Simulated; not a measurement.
Method: DFT PBE, scalar-relativistic, plane waves, PAW. Cutoff 420 eV, Γ-centred meshes of about 0.25 Å⁻¹ or finer for metals and 0.3 Å⁻¹ for insulators (2π included), Gaussian smearing. No spin polarisation.

These are static total energies at zero pressure.

Compare these two cells of Ti2TeAs2, each relaxed at this level.

A.

```
CELL_PARAMETERS angstrom
3.66536 0.00000 0.00000
-1.83268 3.17430 0.00000
0.00000 0.00000 9.32616
ATOMIC_POSITIONS crystal
Ti 0.66667 0.33333 0.64614
Ti 0.33333 0.66667 0.97297
Te 0.00000 0.00000 0.44896
As 0.00000 0.00000 0.80682
As 0.66667 0.33333 0.12511
```

B.

```
CELL_PARAMETERS angstrom
1.83505 1.05947 8.99352
-1.83505 1.05947 8.99352
0.00000 -2.11894 8.99352
ATOMIC_POSITIONS crystal
Ti 0.39023 0.39023 0.39023
Ti 0.61297 0.61297 0.61297
Te 0.21276 0.21276 0.21276
As 0.77683 0.77683 0.77683
As 0.00020 0.00020 0.00020
```

Question: Which form is favoured at zero pressure, and by what margin per atom?

Answer: B is lower, by 83 meV/atom. A has space group P3m1 (No. 156), 21.7 Å³/atom and no gap on its mesh; B has space group R3m (No. 160), 21.0 Å³/atom and no gap. In A, around Ti on its first site lie 3 As at 2.59 Å and 3 Te at 2.80 Å; Te is surrounded by 3 Ti at 2.80 Å, 1 As at 3.34 Å, 6 Te at 3.67 Å and 3 As at 3.69 Å; As on its first site has 6 Ti at 2.59–2.62 Å and 1 Te at 3.34 Å; 2 more sites not described. In B, around Ti on its first site lie 6 As at 2.56–2.61 Å; Te is surrounded by 3 Ti at 2.78 Å; As on its first site has 3 Ti at 2.56 Å; 2 more sites not described. Both come from trial cells of a structure search.

Weakly bound directions are ill-defined at this level, which has no dispersion term (P3m1), and this can change margins and order among such cells. Spin–orbit coupling, which can matter for Te, is left out. Trial moments fell under 0.15 μB along the way in P3m1 and R3m; another start might hold them. With atoms moved at random, B came back. A had no clear such test and can be a saddle point.

Wall times with 5 atoms in the input, where recorded: PBE single point (2 runs), 21 to 38 s each; PBE cell relaxation (2 runs), 2.3 to 3.7 min each. They ran on one thread of Intel Xeon Platinum 8375C (Ice Lake). Launch command: `dft run input.yaml --threads 1 --pin off --max-ram 2560MiB --backend cpu --events-out ev --progress --plain --runs-dir out`. The times give a sense of scale, and aren't a controlled comparison. The hosts were shared, so the times are rough. The program was a development build.
